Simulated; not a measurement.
This is a relaxation of cell and atoms with a PAW code on In2AsN as one 8-atom ordering (P3m1) on the wurtzite lattice; the level of theory is PBE. The starting cell was estimated from covalent radii.

```yaml
crystal:
  lattice:
    - [3.7482092044, 0.0, 0.0]
    - [-1.8741046022, 3.2460443897, 0.0]
    - [0.0, 0.0, 12.2416512616]
  atoms:
    - { symbol: "N", position: [0.6666666667, 0.3333333333, 0.0] }
    - { symbol: As, position: [0.6666666667, 0.3333333333, 0.5] }
    - { symbol: "N", position: [0.3333333333, 0.6666666667, 0.75] }
    - { symbol: As, position: [0.3333333333, 0.6666666667, 0.25] }
    - { symbol: In, position: [0.6666666667, 0.3333333333, 0.8125] }
    - { symbol: In, position: [0.6666666667, 0.3333333333, 0.3125] }
    - { symbol: In, position: [0.3333333333, 0.6666666667, 0.5625] }
    - { symbol: In, position: [0.3333333333, 0.6666666667, 0.0625] }
kpoints:
  mp_grid: { grid: [12, 12, 2] }
hamiltonian:
  xc: pbe
scf:
  occupations: { method: fermi_dirac, width: 0.02 }
relax:
  f_tol: 0.005
  cell: {}
output:
  write_density: true
  write_potential: true
  elf: true
  volumetric_format: npy
```

The trajectory has 12 recorded frames, each with fractional positions and then forces in eV/Å along x, y and z. Some frames, the last among them, repeat a geometry solved again on a basis re-selected at its cell; pressure is positive in compression.

Step 1: energy 0.0 meV/atom from step 1, largest force component 5.287 eV/Å, pressure +26.14 GPa; a = 3.748 Å, b = 3.748 Å, c = 12.242 Å, α = 90.00°, β = 90.00°, γ = 120.00°
```
N  0.6667 0.3333 0.0000     0.000   0.000  -0.268
As 0.6667 0.3333 0.5000     0.000   0.000   0.669
N  0.3333 0.6667 0.7500     0.000   0.000   0.144
As 0.3333 0.6667 0.2500     0.000   0.000  -0.402
In 0.6667 0.3333 0.8125     0.000   0.000   0.118
In 0.6667 0.3333 0.3125     0.000   0.000  -0.130
In 0.3333 0.6667 0.5625     0.000   0.000   5.157
In 0.3333 0.6667 0.0625     0.000   0.000  -5.287
```

Step 2: energy -388.5 meV/atom from step 1, largest force component 2.551 eV/Å, pressure +9.81 GPa; a = 3.872 Å, b = 3.872 Å, c = 12.593 Å, α = 90.00°, β = 90.00°, γ = 120.00°
```
N  0.6667 0.3333 0.9970     0.000   0.000  -0.749
As 0.6667 0.3333 0.5052     0.000   0.000   0.091
N  0.3333 0.6667 0.7545     0.000   0.000   0.533
As 0.3333 0.6667 0.2433     0.000   0.000  -0.937
In 0.6667 0.3333 0.8127     0.000   0.000   0.199
In 0.6667 0.3333 0.3125     0.000   0.000   0.317
In 0.3333 0.6667 0.5783     0.000   0.000   2.551
In 0.3333 0.6667 0.0466     0.000   0.000  -2.006
```

Step 3: energy -519.7 meV/atom from step 1, largest force component 0.990 eV/Å, pressure +4.08 GPa; a = 3.902 Å, b = 3.902 Å, c = 12.880 Å, α = 90.00°, β = 90.00°, γ = 120.00°
```
N  0.6667 0.3333 0.9884     0.000   0.000  -0.457
As 0.6667 0.3333 0.5082     0.000   0.000   0.315
N  0.3333 0.6667 0.7629     0.000   0.000   0.458
As 0.3333 0.6667 0.2336     0.000   0.000  -0.401
In 0.6667 0.3333 0.8140     0.000   0.000   0.170
In 0.6667 0.3333 0.3142     0.000   0.000   0.070
In 0.3333 0.6667 0.5942     0.000   0.000   0.835
In 0.3333 0.6667 0.0346     0.000   0.000  -0.990
```

Step 4: energy -550.5 meV/atom from step 1, largest force component 0.366 eV/Å, pressure -2.06 GPa; a = 3.950 Å, b = 3.950 Å, c = 13.492 Å, α = 90.00°, β = 90.00°, γ = 120.00°
```
N  0.6667 0.3333 0.9773     0.000   0.000   0.029
As 0.6667 0.3333 0.5187     0.000   0.000  -0.294
N  0.3333 0.6667 0.7702     0.000   0.000   0.366
As 0.3333 0.6667 0.2247     0.000   0.000   0.076
In 0.6667 0.3333 0.8143     0.000   0.000  -0.097
In 0.6667 0.3333 0.3165     0.000   0.000   0.088
In 0.3333 0.6667 0.6095     0.000   0.000  -0.221
In 0.3333 0.6667 0.0188     0.000   0.000   0.053
```

Step 5: energy -558.8 meV/atom from step 1, largest force component 0.254 eV/Å, pressure -0.17 GPa; a = 3.981 Å, b = 3.981 Å, c = 12.912 Å, α = 90.00°, β = 90.00°, γ = 120.00°
```
N  0.6667 0.3333 0.9795     0.000   0.000  -0.025
As 0.6667 0.3333 0.5170     0.000   0.000   0.187
N  0.3333 0.6667 0.7774     0.000   0.000  -0.128
As 0.3333 0.6667 0.2261     0.000   0.000   0.016
In 0.6667 0.3333 0.8110     0.000   0.000   0.254
In 0.6667 0.3333 0.3144     0.000   0.000  -0.121
In 0.3333 0.6667 0.6074     0.000   0.000  -0.115
In 0.3333 0.6667 0.0173     0.000   0.000  -0.070
```

Step 6: energy -560.9 meV/atom from step 1, largest force component 0.058 eV/Å, pressure +0.29 GPa; a = 3.941 Å, b = 3.941 Å, c = 13.096 Å, α = 90.00°, β = 90.00°, γ = 120.00°
```
N  0.6667 0.3333 0.9797     0.000   0.000   0.015
As 0.6667 0.3333 0.5163     0.000   0.000  -0.040
N  0.3333 0.6667 0.7748     0.000   0.000  -0.023
As 0.3333 0.6667 0.2250     0.000   0.000  -0.039
In 0.6667 0.3333 0.8138     0.000   0.000  -0.058
In 0.6667 0.3333 0.3149     0.000   0.000   0.047
In 0.3333 0.6667 0.6074     0.000   0.000   0.043
In 0.3333 0.6667 0.0181     0.000   0.000   0.056
```

Step 7: energy -560.9 meV/atom from step 1, largest force component 0.006 eV/Å, pressure -0.03 GPa; a = 3.949 Å, b = 3.949 Å, c = 13.099 Å, α = 90.00°, β = 90.00°, γ = 120.00°
```
N  0.6667 0.3333 0.9797     0.000   0.000  -0.006
As 0.6667 0.3333 0.5162     0.000   0.000  -0.004
N  0.3333 0.6667 0.7743     0.000   0.000   0.004
As 0.3333 0.6667 0.2253     0.000   0.000   0.001
In 0.6667 0.3333 0.8135     0.000   0.000   0.003
In 0.6667 0.3333 0.3150     0.000   0.000   0.003
In 0.3333 0.6667 0.6071     0.000   0.000   0.005
In 0.3333 0.6667 0.0188     0.000   0.000  -0.006
```

Step 8: energy -560.9 meV/atom from step 1, largest force component 0.001 eV/Å, pressure 0.00 GPa; a = 3.948 Å, b = 3.948 Å, c = 13.098 Å, α = 90.00°, β = 90.00°, γ = 120.00°
```
N  0.6667 0.3333 0.9796     0.000   0.000   0.000
As 0.6667 0.3333 0.5162     0.000   0.000   0.000
N  0.3333 0.6667 0.7744     0.000   0.000  -0.001
As 0.3333 0.6667 0.2252     0.000   0.000   0.000
In 0.6667 0.3333 0.8135     0.000   0.000   0.000
In 0.6667 0.3333 0.3151     0.000   0.000   0.000
In 0.3333 0.6667 0.6072     0.000   0.000   0.000
In 0.3333 0.6667 0.0187     0.000   0.000  -0.001
```

Step 9: energy -567.6 meV/atom from step 1, largest force component 0.003 eV/Å, pressure +0.30 GPa; a = 3.948 Å, b = 3.948 Å, c = 13.098 Å, α = 90.00°, β = 90.00°, γ = 120.00°
```
N  0.6667 0.3333 0.9796     0.000   0.000  -0.001
As 0.6667 0.3333 0.5162     0.000   0.000   0.001
N  0.3333 0.6667 0.7744     0.000   0.000   0.003
As 0.3333 0.6667 0.2252     0.000   0.000   0.002
In 0.6667 0.3333 0.8135     0.000   0.000  -0.002
In 0.6667 0.3333 0.3151     0.000   0.000  -0.001
In 0.3333 0.6667 0.6072     0.000   0.000   0.001
In 0.3333 0.6667 0.0187     0.000   0.000  -0.003
```

Step 10: energy -567.6 meV/atom from step 1, largest force component 0.006 eV/Å, pressure +0.01 GPa; a = 3.953 Å, b = 3.953 Å, c = 13.121 Å, α = 90.00°, β = 90.00°, γ = 120.00°
```
N  0.6667 0.3333 0.9795     0.000   0.000   0.000
As 0.6667 0.3333 0.5163     0.000   0.000   0.003
N  0.3333 0.6667 0.7743     0.000   0.000  -0.006
As 0.3333 0.6667 0.2254     0.000   0.000   0.000
In 0.6667 0.3333 0.8135     0.000   0.000  -0.002
In 0.6667 0.3333 0.3151     0.000   0.000  -0.002
In 0.3333 0.6667 0.6072     0.000   0.000   0.006
In 0.3333 0.6667 0.0187     0.000   0.000   0.000
```

Step 11: energy -567.6 meV/atom from step 1, largest force component 0.001 eV/Å, pressure 0.00 GPa; a = 3.953 Å, b = 3.953 Å, c = 13.124 Å, α = 90.00°, β = 90.00°, γ = 120.00°
```
N  0.6667 0.3333 0.9795     0.000   0.000   0.000
As 0.6667 0.3333 0.5163     0.000   0.000  -0.001
N  0.3333 0.6667 0.7743     0.000   0.000   0.000
As 0.3333 0.6667 0.2254     0.000   0.000   0.000
In 0.6667 0.3333 0.8135     0.000   0.000   0.000
In 0.6667 0.3333 0.3151     0.000   0.000   0.001
In 0.3333 0.6667 0.6073     0.000   0.000   0.000
In 0.3333 0.6667 0.0187     0.000   0.000   0.000
```

Step 12: energy -567.7 meV/atom from step 1, largest force component 0.001 eV/Å, pressure 0.00 GPa; a = 3.953 Å, b = 3.953 Å, c = 13.124 Å, α = 90.00°, β = 90.00°, γ = 120.00°
```
N  0.6667 0.3333 0.9795     0.000   0.000   0.000
As 0.6667 0.3333 0.5163     0.000   0.000  -0.001
N  0.3333 0.6667 0.7743     0.000   0.000   0.000
As 0.3333 0.6667 0.2254     0.000   0.000   0.000
In 0.6667 0.3333 0.8135     0.000   0.000   0.000
In 0.6667 0.3333 0.3151     0.000   0.000   0.001
In 0.3333 0.6667 0.6073     0.000   0.000   0.000
In 0.3333 0.6667 0.0187     0.000   0.000   0.000
```

The walk took 10 steps, besides SCFs solved again on a fresh basis, and changed the volume by +19.2 %. The last SCF, on a fresh basis, lies 568 meV an atom below the first. Final cell: space group P3m1 (No. 156), trigonal; a = 3.953 Å, c = 13.124 Å in the conventional setting, 22.19 Å³ an atom. Around N lie 4 In at 2.18–2.34 Å; around As lie 4 In at 2.58–2.64 Å; around N lie 4 In at 2.19–2.34 Å; around As lie 4 In at 2.57–2.71 Å; around In lie 4 N at 2.18–2.34 Å; around In lie 4 As at 2.57–2.64 Å; around In lie 1 N at 2.19 Å and 3 As at 2.58 Å; around In lie 3 N at 2.34 Å and 1 As at 2.71 Å.

Command: `dft run input.yaml --threads 4 --pin off --max-ram 6451MiB --backend cpu --events-out ev --progress --plain --runs-dir out`. Wall time 2.2 min on 4 threads of Arm Neoverse V1, on a shared host; peak host memory 0.7 GiB.

No spin polarisation. The prototype was imposed, so other structures may be more stable.
